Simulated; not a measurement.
Level of theory: DFT PBE, scalar-relativistic, plane waves, PAW. Settings: cutoff 420 eV, Γ-centred meshes spaced at most about 0.3 Å⁻¹ (2π included), Gaussian smearing. No spin polarisation.

All energies are static (0 K, no zero-point motion).

Compare these two cells of Li₄BrF₃, each relaxed at this level.

1.

Space group C2/m (No. 12). a = 9.892 Å, b = 3.166 Å, c = 6.389 Å, α = 90.00°, β = 96.68°, γ = 90.00°
| atom | site | symmetry | x | y | z |
| --- | --- | --- | --- | --- | --- |
| Li | 4i | m | 0.8715 | 0.5000 | 0.2414 |
| Li | 4i | m | 0.6349 | 0.5000 | 0.3966 |
| Br | 2a | 2/m | 0.0000 | 0.0000 | 0.0000 |
| F | 4i | m | 0.7678 | 0.0000 | 0.3254 |
| F | 2d | 2/m | 0.0000 | 0.5000 | 0.5000 |

2.

Space group P4/mmm (No. 123). a = 5.450 Å, b = 5.450 Å, c = 4.034 Å, α = 90.00°, β = 90.00°, γ = 90.00°
```csv
atom,site,symmetry,x,y,z
Li,4j,m.2m,0.7600,0.7600,0.0000
Br,1d,4/mmm,0.5000,0.5000,0.5000
F,2f,mmm.,0.0000,0.5000,0.0000
F,1a,4/mmm,0.0000,0.0000,0.0000
```

**Question.** Which would you expect to be lower, and how large is the difference?

**Answer.** Cell 2 is lower, by 31 meV/atom. Cell 1 has space group C2/m (No. 12), 12.4 Å³/atom and a gap of 3.54 eV on its mesh; cell 2 has space group P4/mmm (No. 123), 15.0 Å³/atom and a gap of 5.35 eV. Counting Br or F atoms around Li (for each partner element, those within 1.25 times its shortest distance or 1.15 times the sum of covalent radii, where it is the nearest in units of that sum or under 1.3; a slash parts the counts of unlike sites), cell 1 has Li 5/6 and cell 2 has Li 5. The lower one is the more open, so pressure narrows the difference. Both come from invented guesses. The lowest form computed isn't among them: it has space group Pmn2_1 (No. 31), 13.3 Å³/atom and lies 37 meV/atom below the best shown.

Kohn–Sham gaps at this level usually fall short of measured ones. Cells relaxed within their symmetry can be saddle points. Some types were kept out of the candidates beforehand, so the set may lack a known form.
